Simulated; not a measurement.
# CuF₂: relaxation

Launch command:

```bash
dft run input.yaml --threads 2 --pin off --max-ram 4096MiB --backend cpu --events-out ev --progress --plain --runs-dir out
```

Input:

```yaml
crystal:
  lattice:
    - [4.69479886, 0.0, 0.0]
    - [0.0, 4.69479886, 0.0]
    - [0.0, 0.0, 3.0861339]
  atoms:
    - { symbol: Cu, position: [0.0, 0.0, 0.0], spin: 1.0 }
    - { symbol: Cu, position: [0.5, 0.5, 0.5], spin: 1.0 }
    - { symbol: F, position: [0.304, 0.304, 0.0] }
    - { symbol: F, position: [0.696, 0.696, 0.0] }
    - { symbol: F, position: [0.804, 0.196, 0.5] }
    - { symbol: F, position: [0.196, 0.804, 0.5] }
kpoints:
  mp_grid: { grid: [5, 5, 8], shift: [0, 0, 0] }
magnetization:
  spin_polarized: true
scf:
  occupations: { method: gaussian, width: 0.075 }
  lower_state_search: "off"
hamiltonian:
  pseudopotentials: { kind: paw }
  xc: pbe
  hubbard:
    projectors: all-electron-ortho-atomic
    sites: [{ species: Cu, l: d, u_eff: 2.11 }]
basis:
  ecutwfc: 420
  fft_grid_basis: typed
relax:
  max_steps: 40
  cell: { p_target: 0.0 }
  f_tol: 0.03
output:
  forces: true
  stress: true
  eigenvalues: true
  bader: true
  populations: true
  elf: true
  write_potential: true
  volumetric_format: npy
  dos:
    e_range: [-12, 8]
    de: 0.05
    projected: { site_lists: { Cu: [Cu], F: [F] } }
  write_density: true
checkpoint:
  read: saved_state
```

Origin of the cell: a known structure type with other elements, at an estimated volume, so it need not be a known compound.

The saved state is a converged single point of the same cell, with its larger moments on Cu1 up, Cu2 up.

Steps («new basis» is an SCF on plane waves selected anew at the same cell):

```json
{"step": "1", "ΔF (meV/atom)": "0.0", "max force component (eV/Å)": "0.268", "P (GPa)": "4.98", "volume (Å³)": "68.02", "SCF iterations": "15", "step was": "accepted"}
{"step": "2", "ΔF (meV/atom)": "-8.9", "max force component (eV/Å)": "0.362", "P (GPa)": "2.56", "volume (Å³)": "69.49", "SCF iterations": "9", "step was": "accepted"}
{"step": "3", "ΔF (meV/atom)": "-37.6", "max force component (eV/Å)": "0.408", "P (GPa)": "-4.56", "volume (Å³)": "75.41", "SCF iterations": "10", "step was": "accepted"}
{"step": "4", "ΔF (meV/atom)": "-47.1", "max force component (eV/Å)": "0.270", "P (GPa)": "-4.58", "volume (Å³)": "76.59", "SCF iterations": "6", "step was": "accepted"}
{"step": "5", "ΔF (meV/atom)": "-57.5", "max force component (eV/Å)": "0.043", "P (GPa)": "0.40", "volume (Å³)": "74.68", "SCF iterations": "7", "step was": "accepted"}
{"step": "6", "ΔF (meV/atom)": "-57.5", "max force component (eV/Å)": "0.000", "P (GPa)": "-0.07", "volume (Å³)": "74.79", "SCF iterations": "5", "step was": "accepted"}
{"step": "7", "ΔF (meV/atom)": "-57.5", "max force component (eV/Å)": "0.002", "P (GPa)": "-0.02", "volume (Å³)": "74.77", "SCF iterations": "4", "step was": "accepted"}
{"step": "8", "ΔF (meV/atom)": "-73.5", "max force component (eV/Å)": "0.005", "P (GPa)": "2.05", "volume (Å³)": "74.77", "SCF iterations": "9", "step was": "new basis"}
{"step": "9", "ΔF (meV/atom)": "-76.8", "max force component (eV/Å)": "0.010", "P (GPa)": "1.07", "volume (Å³)": "76.54", "SCF iterations": "6", "step was": "accepted"}
{"step": "10", "ΔF (meV/atom)": "-76.1", "max force component (eV/Å)": "0.004", "P (GPa)": "0.01", "volume (Å³)": "79.20", "SCF iterations": "6", "step was": "accepted"}
{"step": "11", "ΔF (meV/atom)": "-76.2", "max force component (eV/Å)": "0.001", "P (GPa)": "0.01", "volume (Å³)": "79.14", "SCF iterations": "4", "step was": "accepted"}
{"step": "12", "ΔF (meV/atom)": "-81.7", "max force component (eV/Å)": "0.001", "P (GPa)": "0.29", "volume (Å³)": "79.14", "SCF iterations": "8", "step was": "new basis"}
{"step": "13", "ΔF (meV/atom)": "-81.4", "max force component (eV/Å)": "0.001", "P (GPa)": "0.13", "volume (Å³)": "80.00", "SCF iterations": "6", "step was": "accepted"}
{"step": "14", "ΔF (meV/atom)": "-81.1", "max force component (eV/Å)": "0.019", "P (GPa)": "-0.19", "volume (Å³)": "80.38", "SCF iterations": "6", "step was": "accepted"}
{"step": "15", "ΔF (meV/atom)": "-81.1", "max force component (eV/Å)": "0.001", "P (GPa)": "0.01", "volume (Å³)": "80.38", "SCF iterations": "5", "step was": "accepted"}
{"step": "16", "ΔF (meV/atom)": "-82.2", "max force component (eV/Å)": "0.001", "P (GPa)": "0.05", "volume (Å³)": "80.38", "SCF iterations": "8", "step was": "new basis"}
{"step": "17", "ΔF (meV/atom)": "-82.0", "max force component (eV/Å)": "0.000", "P (GPa)": "0.00", "volume (Å³)": "80.61", "SCF iterations": "6", "step was": "accepted"}
{"step": "18", "ΔF (meV/atom)": "-82.2", "max force component (eV/Å)": "0.000", "P (GPa)": "0.01", "volume (Å³)": "80.61", "SCF iterations": "6", "step was": "new basis"}
```

Step 1, with forces in eV/Å:

```xyz
6
Lattice="4.695 0.000 0.000 0.000 4.695 0.000 0.000 0.000 3.086" Properties=species:S:1:pos:R:3:forces:R:3 pbc="T T T" step=1
Cu    0.000    0.000    0.000    0.000    0.000    0.000
Cu    2.347    2.347    1.543    0.000    0.000    0.000
F     1.427    1.427    0.000    0.268    0.268    0.000
F     3.268    3.268    0.000   -0.268   -0.268    0.000
F     3.775    0.920    1.543    0.268   -0.268    0.000
F     0.920    3.775    1.543   -0.268    0.268    0.000
```

Step 2, with forces in eV/Å:

```xyz
6
Lattice="4.743 0.000 0.000 0.000 4.743 0.000 0.000 0.000 3.089" Properties=species:S:1:pos:R:3:forces:R:3 pbc="T T T" step=2
Cu    0.000    0.000    0.000    0.000    0.000    0.000
Cu    2.372    2.372    1.544    0.000    0.000    0.000
F     1.447    1.447    0.000    0.362    0.362    0.000
F     3.297    3.297    0.000   -0.362   -0.362    0.000
F     3.819    0.925    1.544    0.362   -0.362    0.000
F     0.925    3.819    1.544   -0.362    0.362    0.000
```

Step 3, with forces in eV/Å:

```xyz
6
Lattice="4.969 0.000 0.000 0.000 4.969 0.000 0.000 0.000 3.054" Properties=species:S:1:pos:R:3:forces:R:3 pbc="T T T" step=3
Cu    0.000    0.000    0.000    0.000    0.000    0.000
Cu    2.484    2.484    1.527    0.000    0.000    0.000
F     1.556    1.556    0.000    0.408    0.408    0.000
F     3.413    3.413    0.000   -0.408   -0.408    0.000
F     4.040    0.928    1.527    0.408   -0.408    0.000
F     0.928    4.040    1.527   -0.408    0.408    0.000
```

Step 4, with forces in eV/Å:

```xyz
6
Lattice="5.032 0.000 0.000 0.000 5.032 0.000 0.000 0.000 3.025" Properties=species:S:1:pos:R:3:forces:R:3 pbc="T T T" step=4
Cu    0.000    0.000    0.000    0.000    0.000    0.000
Cu    2.516    2.516    1.512    0.000    0.000    0.000
F     1.601    1.601    0.000    0.270    0.270    0.000
F     3.431    3.431    0.000   -0.270   -0.270    0.000
F     4.117    0.915    1.512    0.270   -0.270    0.000
F     0.915    4.117    1.512   -0.270    0.270    0.000
```

Step 5, with forces in eV/Å:

```xyz
6
Lattice="5.014 0.000 0.000 0.000 5.014 0.000 0.000 0.000 2.970" Properties=species:S:1:pos:R:3:forces:R:3 pbc="T T T" step=5
Cu    0.000    0.000    0.000    0.000    0.000    0.000
Cu    2.507    2.507    1.485    0.000    0.000    0.000
F     1.617    1.617    0.000   -0.043   -0.043    0.000
F     3.398    3.398    0.000    0.043    0.043    0.000
F     4.124    0.890    1.485   -0.043    0.043    0.000
F     0.890    4.124    1.485    0.043   -0.043    0.000
```

Step 8, with forces in eV/Å:

```xyz
6
Lattice="5.016 0.000 0.000 0.000 5.016 0.000 0.000 0.000 2.971" Properties=species:S:1:pos:R:3:forces:R:3 pbc="T T T" step=8
Cu    0.000    0.000    0.000    0.000    0.000    0.000
Cu    2.508    2.508    1.486    0.000    0.000    0.000
F     1.614    1.614    0.000   -0.005   -0.005    0.000
F     3.402    3.402    0.000    0.005    0.005    0.000
F     4.122    0.894    1.486   -0.005    0.005    0.000
F     0.894    4.122    1.486    0.005   -0.005    0.000
```

Step 9, with forces in eV/Å:

```xyz
6
Lattice="5.090 0.000 0.000 0.000 5.090 0.000 0.000 0.000 2.955" Properties=species:S:1:pos:R:3:forces:R:3 pbc="T T T" step=9
Cu    0.000    0.000    0.000    0.000    0.000    0.000
Cu    2.545    2.545    1.477    0.000    0.000    0.000
F     1.646    1.646    0.000    0.010    0.010    0.000
F     3.444    3.444    0.000   -0.010   -0.010    0.000
F     4.191    0.899    1.477    0.010   -0.010    0.000
F     0.899    4.191    1.477   -0.010    0.010    0.000
```

Step 12, with forces in eV/Å:

```xyz
6
Lattice="5.186 0.000 0.000 0.000 5.186 0.000 0.000 0.000 2.942" Properties=species:S:1:pos:R:3:forces:R:3 pbc="T T T" step=12
Cu    0.000    0.000    0.000    0.000    0.000    0.000
Cu    2.593    2.593    1.471    0.000    0.000    0.000
F     1.693    1.693    0.000   -0.001   -0.001    0.000
F     3.493    3.493    0.000    0.001    0.001    0.000
F     4.287    0.900    1.471   -0.001    0.001    0.000
F     0.900    4.287    1.471    0.001   -0.001    0.000
```

Step 13, with forces in eV/Å:

```xyz
6
Lattice="5.222 0.000 0.000 0.000 5.222 0.000 0.000 0.000 2.933" Properties=species:S:1:pos:R:3:forces:R:3 pbc="T T T" step=13
Cu    0.000    0.000    0.000    0.000    0.000    0.000
Cu    2.611    2.611    1.467    0.000    0.000    0.000
F     1.710    1.710    0.000   -0.001   -0.001    0.000
F     3.512    3.512    0.000    0.001    0.001    0.000
F     4.321    0.901    1.467   -0.001    0.001    0.000
F     0.901    4.321    1.467    0.001   -0.001    0.000
```

Step 14, with forces in eV/Å:

```xyz
6
Lattice="5.234 0.000 0.000 0.000 5.234 0.000 0.000 0.000 2.934" Properties=species:S:1:pos:R:3:forces:R:3 pbc="T T T" step=14
Cu    0.000    0.000    0.000    0.000    0.000    0.000
Cu    2.617    2.617    1.467    0.000    0.000    0.000
F     1.714    1.714    0.000    0.019    0.019    0.000
F     3.520    3.520    0.000   -0.019   -0.019    0.000
F     4.331    0.903    1.467    0.019   -0.019    0.000
F     0.903    4.331    1.467   -0.019    0.019    0.000
```

Step 18, with forces in eV/Å:

```xyz
6
Lattice="5.245 0.000 0.000 0.000 5.245 0.000 0.000 0.000 2.930" Properties=species:S:1:pos:R:3:forces:R:3 pbc="T T T" step=18
Cu    0.000    0.000    0.000    0.000    0.000    0.000
Cu    2.622    2.622    1.465    0.000    0.000    0.000
F     1.721    1.721    0.000    0.000    0.000    0.000
F     3.524    3.524    0.000    0.000    0.000    0.000
F     4.343    0.902    1.465    0.000    0.000    0.000
F     0.902    4.343    1.465    0.000    0.000    0.000
```

```
Free energy lowered by                                  : 82.2 meV/atom
Volume change                                           : 18.51 %
Final pressure                                          : 0.01 GPa
Relaxation steps listed                                 : 18
Site moments at the end (small spheres, which read low) : Cu1 +0.7, Cu2 +0.7 μB
Total moment                                            : 2.00 μB
```

Caveats: no dispersion correction, so spacings can come out too large where layers or molecules are weakly bound; the magnetic state was chosen at the start cell and may not be the lowest after relaxing; the relaxation held the start's symmetry, so the end may be a saddle point.

It ran for 4.1 min on 2 threads of Arm Neoverse N1 (shared host), peak memory 0.49 GiB, from a saved density.
